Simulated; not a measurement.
All numbers below come from an electronic-structure code, DFT PBE, scalar-relativistic, plane waves, PAW. All cells share a 420 eV cutoff and Γ-centred k meshes spaced at most about 0.3 Å⁻¹ (2π included). No spin polarisation.

Temperature and zero-point effects are left out.

Two forms of Sn2PbO3 were relaxed alike.

A.

```yaml
crystal:
  lattice:
    - [3.96439, 0.00000, 0.00000]
    - [0.00000, 11.62011, 0.00000]
    - [0.00000, 0.00000, 5.22428]
  atoms:
    - { symbol: Sn, position: [0.00000, 0.83659, 0.20644] }
    - { symbol: Sn, position: [0.00000, 0.16341, 0.20644] }
    - { symbol: Sn, position: [0.50000, 0.33659, 0.79356] }
    - { symbol: Sn, position: [0.50000, 0.66341, 0.79356] }
    - { symbol: Pb, position: [0.00000, 0.50000, 0.26124] }
    - { symbol: Pb, position: [0.50000, 0.00000, 0.73876] }
    - { symbol: O, position: [0.00000, 0.32837, 0.99949] }
    - { symbol: O, position: [0.00000, 0.67163, 0.99949] }
    - { symbol: O, position: [0.00000, 0.00000, 0.98516] }
    - { symbol: O, position: [0.50000, 0.50000, 0.01483] }
    - { symbol: O, position: [0.50000, 0.82837, 0.00051] }
    - { symbol: O, position: [0.50000, 0.17163, 0.00051] }
```

B.

```yaml
crystal:
  lattice:
    - [3.91970, 0.00000, 0.00000]
    - [0.00000, 3.91970, 0.00000]
    - [0.00000, 0.00000, 15.66076]
  atoms:
    - { symbol: Sn, position: [0.00000, 0.00000, 0.08143] }
    - { symbol: Sn, position: [0.50000, 0.50000, 0.25308] }
    - { symbol: Sn, position: [0.50000, 0.50000, 0.59461] }
    - { symbol: Sn, position: [0.50000, 0.50000, 0.93536] }
    - { symbol: Pb, position: [0.00000, 0.00000, 0.40502] }
    - { symbol: Pb, position: [0.00000, 0.00000, 0.74673] }
    - { symbol: O, position: [0.00000, 0.50000, 0.00521] }
    - { symbol: O, position: [0.00000, 0.50000, 0.32253] }
    - { symbol: O, position: [0.00000, 0.50000, 0.66415] }
    - { symbol: O, position: [0.50000, 0.00000, 0.00521] }
    - { symbol: O, position: [0.50000, 0.00000, 0.32253] }
    - { symbol: O, position: [0.50000, 0.00000, 0.66415] }
```

Problem. Which is lower in energy, and by how much?

Solution. A is lower, by 14 meV/atom. A has space group Pmmn (No. 59), 20.1 Å³/atom and a gap of 0.94 eV on its mesh; B has space group P4mm (No. 99), 20.1 Å³/atom and a gap of 0.85 eV. In A, Sn is surrounded by 4 O at 2.20–2.26 Å; Pb has 4 O at 2.36–2.42 Å; O on a site of symmetry m is surrounded by 3 Sn at 2.20–2.26 Å, 1 Pb at 2.42 Å and 4 O at 2.69–2.81 Å; 1 more site not described. In B, Sn on its first site has 4 O at 2.29 Å; Pb on its first site is surrounded by 4 O at 2.35 Å; around O on its first site lie 4 Sn at 2.24–2.29 Å and 4 O at 2.77 Å; 6 more sites not described. Both come from invented guesses.

Weakly bound directions are ill-defined at this level, which has no dispersion term (Pmmn, P4mm), and this can change margins and order among such cells. These runs have no spin–orbit coupling, which can matter for Pb. Kohn–Sham gaps at this level usually fall short of measured ones. The missing spin–orbit coupling can work the other way here. Cells relaxed within their symmetry can be saddle points.
